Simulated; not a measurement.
Input

```yaml
crystal:
  lattice:
    - [-3.0473342506, 3.0897403571, 1.6234848494]
    - [3.0897403571, -3.0473342506, 1.6234848494]
    - [3.0222715399, 3.0222715399, -1.5458179877]
  atoms:
    - { symbol: Bi, position: [0.0004446305, 0.9995553695, 0.0] }
    - { symbol: Bi, position: [0.7495553695, 0.2504446305, 0.5] }
hamiltonian:
  xc: lda
  pseudopotentials:
    kind: paw
    paw:
      Bi: "pseudopotentials/Bi.paw"
basis:
  ecutwfc: 420
  fft_grid_basis: typed
kpoints:
  mp_grid: { grid: [12, 12, 8], shift: [0, 0, 0] }
magnetization:
  spin_polarized: false
scf:
  occupations: { method: fermi_dirac, width: 0.1 }
  lower_state_search: "off"
output:
  stress: true
```

Output

```
Warning: the record states the generating functional pbe (its physics header spells it `PBE`), which answers neither for hamiltonian.xc's functional nor for the lda family's — results may be inconsistent (PPs are generated against a specific XC)
Engine: dft, x86_64-unknown-linux-gnu
Pseudopotentials: kind: paw
Pseudopotential: Bi, paw, valence charge 15, recommended cutoff 420 eV (normal) 
Functional definition: SPW92
  exchange = slater_x
  correlation = pw_c
Crystal: 2 atoms, lattice volume = 60.627 Å³
Basis set: ecut = 420 eV, 1203 PW (Γ)
Bands: 19, of which v1, the nominal top of the filled ones, is band 15 counted from 1 (14 counted from 0)
Symmetry: 4 space group operations
Space group: C2/c (ITA 15), of the structure as read, at distance tolerance 3.9e-5 Å
k-points: 320 of 1152
Non-local potential: Bi, projectors of the file, l = 0: 2, l = 1: 2, l = 2: 2, l = 3: 2
PAW form: soft (Blöchl's): semilocal exchange-correlation on the pseudo side does not see the compensation charge
PAW frozen core: Bi, regenerated for the run's functional, and the local potential with it (the file was generated under x = pbe(κ = 0.804, μ = 0.2195149727645171), c = pbe(β = 0.06672455060314922))
PAW one-centre angular grid: Bi, 590 points (default); XC on 64 Gauss nodes
Initial density: superposition of atomic densities (neutral atoms: chi_scale 0, normalization atom), corrected by the library's trained network
Initial wavefunctions: pseudopotential atomic-orbital guess
Functional: x = slater, c = lda
SCF iter   1: F=—  HF=-24171.664418 eV  |F-HF|=—  |Δ(HF+E_count)|=         —  Δρ=3.69e-3  dr2=4.29e-3  ethr=1.77e-3  ⟨swp⟩=5.8  Hψ=28851  notcnv=0
SCF iter   2: F=—  HF=-24171.663204 eV  |F-HF|=—  |Δ(HF+E_count)|=   1.21e-3  Δρ=2.09e-3  dr2=1.51e-3  ethr=1.43e-5  ⟨swp⟩=1.8  Hψ=10841  notcnv=0
SCF iter   3: F=—  HF=-24171.662816 eV  |F-HF|=—  |Δ(HF+E_count)|=   3.88e-4  Δρ=3.08e-4  dr2=8.35e-5  ethr=5.02e-6  ⟨swp⟩=2.9  Hψ=11299  notcnv=0
SCF iter   4: F=—  HF=-24171.662800 eV  |F-HF|=—  |Δ(HF+E_count)|=   1.64e-5  Δρ=2.65e-4  dr2=2.50e-5  ethr=2.78e-7  ⟨swp⟩=2.0  Hψ=10908  notcnv=0
SCF iter   5: F=—  HF=-24171.662786 eV  |F-HF|=—  |Δ(HF+E_count)|=   1.35e-5  Δρ=4.84e-5  dr2=9.97e-7  ethr=8.34e-8  ⟨swp⟩=2.0  Hψ=10858  notcnv=0
SCF iter   6: F=-24171.662786 eV  HF=-24171.662786 eV  |F-HF|=1.39e-8  |Δ(HF+E_count)|=   2.42e-7  Δρ=8.82e-6  dr2=5.41e-8  ethr=3.33e-10  ⟨swp⟩=4.0  Hψ=29410  notcnv=0
SCF 1 converged in 6 iterations: F = -24171.662786 eV  dr2 = 5.41e-8
SCF converged after 6 iterations
Free energy (F): -24171.662786 eV
Harris-Foulkes:  -24171.662786 eV  (|F-HF|=1.39e-8)
Internal energy: -24171.626434 eV  (E = F + TS)
E sigma→0 (E₀):  -24171.644610 eV
Entropy (-TS):   -0.036352 eV (-18.176 meV/atom)
Fermi energy:    11.789901 eV
--- Per-component energies (eV) ---
  E_band       = -161.271015
  E_kinetic    = 609.318708
  E_local      = -2831.751576  (includes V_loc(G=0)·N_el)
  E_nonlocal   = 1126.929122
  E_hartree    = 901.691889
  E_xc         = -302.819905
  E_vxc        = -291.622346  (∫ρ·V_xc dr)
  E_paw        = -20705.332765  (= ΣΔE_a)
  E_vpaw       = -577.527440  (= ΣTr[D̂ρ^β])
  E_aug_tail   = -0.001049  (compensation charges beyond the density's cutoff)
  E_ewald      = -2969.651089
  E_core_change = -0.009770  (= ΣΔE_core)
  E_smearing   = -0.036352  (= −TS)
  E_closure    = -0.000000  (closes the sum)
  Σ components = -24171.662786   (vs F -24171.662786, Δ=0.00e0)
--- Stress (GPa, compression-positive) ---
        2.740410       0.206862      -0.156717
        0.206862       2.740410      -0.156717
       -0.156717      -0.156717       2.829969
  P = ⅓ Tr σ = 2.7703 GPa (27.703 kbar)
```

Cost: the run behind this (2 atoms in its input) needed 2.7 s of wall time on 2 threads of AMD EPYC 9R45 (Zen 5). The host was shared with other jobs. The program was a development build.
